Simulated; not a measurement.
A relaxed cell of YScO₃ is given with its symmetry left out. The cell was found from a structure generator's guess, not taken from experiment.

These are results of an electronic-structure code, DFT PBE, scalar-relativistic, plane waves, PAW, not measurements. Cutoff 420 eV, Γ-centred mesh, Gaussian smearing, no spin polarisation.

```
Y Sc O
1.0
     2.79316    1.61263    4.84175
    -2.79316    1.61263    4.84175
     0.00000   -3.22526    4.84175
Y Sc O
2 2 6
Direct
  0.86351 0.86351 0.86351
  0.36351 0.36351 0.36351
  0.64528 0.64528 0.64528
  0.14528 0.14528 0.14528
  0.78236 0.43599 0.02287
  0.52287 0.93599 0.28236
  0.93599 0.28236 0.52287
  0.02287 0.78236 0.43599
  0.43599 0.02287 0.78236
  0.28236 0.52287 0.93599
```

Formation energies are uncorrected and refer to the elements' standard structures at the same level (O₂ as a molecule).

Question: Find its symmetry and describe it.

Answer: R3c (No. 161), with Y and Sc ordered on corundum sites. Conventional cell: a = 5.586 Å, c = 14.525 Å. Y has 6 O at 2.25–2.36 Å, 4 Sc at 3.17–3.31 Å, 6 O at 3.54–3.65 Å and 3 Sc at 3.63 Å; around Sc lie 3 O at 2.07 Å, 3 O at 2.21 Å, 4 Y at 3.17–3.31 Å and 3 Y at 3.63 Å; O has 1 Sc at 2.07 Å, 1 Sc at 2.21 Å and 2 Y at 2.25–2.36 Å.

Question: What is its formation energy per atom?

Answer: −3.523 eV/atom. A negative formation energy is needed for stability but isn't enough: competing phases decide.

Question: Is it a metal?

Answer: No, the gap on the 6×6×6 mesh is 4.61 eV.

The last run used a 6×6×6 mesh for its 10-atom cell and Gaussian smearing of 0.02 eV. Kohn–Sham gaps at this level usually fall short of measured ones. A later test with randomly moved atoms came back to the same energy, though modes that don't fit the test's cell weren't probed.

Wall-clock times with 10 atoms in the input, where recorded: PBE single point, 23 s; PBE cell relaxation (2 runs), 73 s to 3.8 min each. They ran on one thread of AMD EPYC 7R43 (Zen 3). Launch command: `dft run input.yaml --threads 1 --pin off --max-ram 2560MiB --backend cpu --events-out ev --progress --plain --runs-dir out`. This isn't a like-for-like benchmark. The hosts were shared with other jobs. The program was a development build.
